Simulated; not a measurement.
# CuTe: the cost of one run

Computed with an electronic-structure code (DFT PBE+U (U = 4 eV, J = 0.9 eV on Cu d), plane waves, PAW, unless a step's input says otherwise).

## 1. The starting structure

The structure is cubic, space group F-43m (No. 216). The conventional cell has a = 6.337 Å, b = 6.337 Å, c = 6.337 Å, α = 90.00°, β = 90.00°, γ = 90.00°. Around Cu (site symmetry -43m) lie 4 Te at 2.74 Å. Te (site symmetry -43m) has 4 Cu at 2.74 Å as nearest neighbours.

Coordinates:

```
CELL_PARAMETERS angstrom
0.00000 3.16856 3.16856
3.16856 0.00000 3.16856
3.16856 3.16856 0.00000
ATOMIC_POSITIONS crystal
Cu 0.00000 0.00000 0.00000
Te 0.25000 0.25000 0.25000
```

Magnetic order typed: ferromagnetic.

## 2. From atoms, symmetry kept, no search

input.yaml

```yaml
crystal:
  lattice:
    - [0.0, 3.16856006, 3.16856006]
    - [3.16856006, 0.0, 3.16856006]
    - [3.16856006, 3.16856006, 0.0]
  atoms:
    - { symbol: Cu, position: [0.0, 0.0, 0.0], spin: 1.0 }
    - { symbol: Te, position: [0.25, 0.25, 0.25] }
basis:
  ecutwfc: 420
  ecutrho_ratio: 4
kpoints:
  mp_grid: { grid: [5, 5, 5] }
hamiltonian:
  xc: pbe
  hubbard: { sites: [{ site: 0, l: d, u: 4.0, j: 0.9 }] }
scf:
  occupations: { method: gaussian, width: 0.05 }
  lower_state_search: "off"
  max_iter: 150
output:
  forces: true
  stress: true
  eigenvalues: true
  populations: true
  hubbard: { sites: [{ site: 0, l: d }] }
magnetization:
  spin_polarized: true
```

Started as:

```console
dft run input.yaml --threads 2 --pin off --max-ram 3072MiB --backend cpu --events-out ev --progress --plain --runs-dir out
```

What time and memory should one allow on 2 threads of Intel Xeon 6975P-C (Granite Rapids), shared host?

About 2.1 s, with a peak of 0.39 GiB.
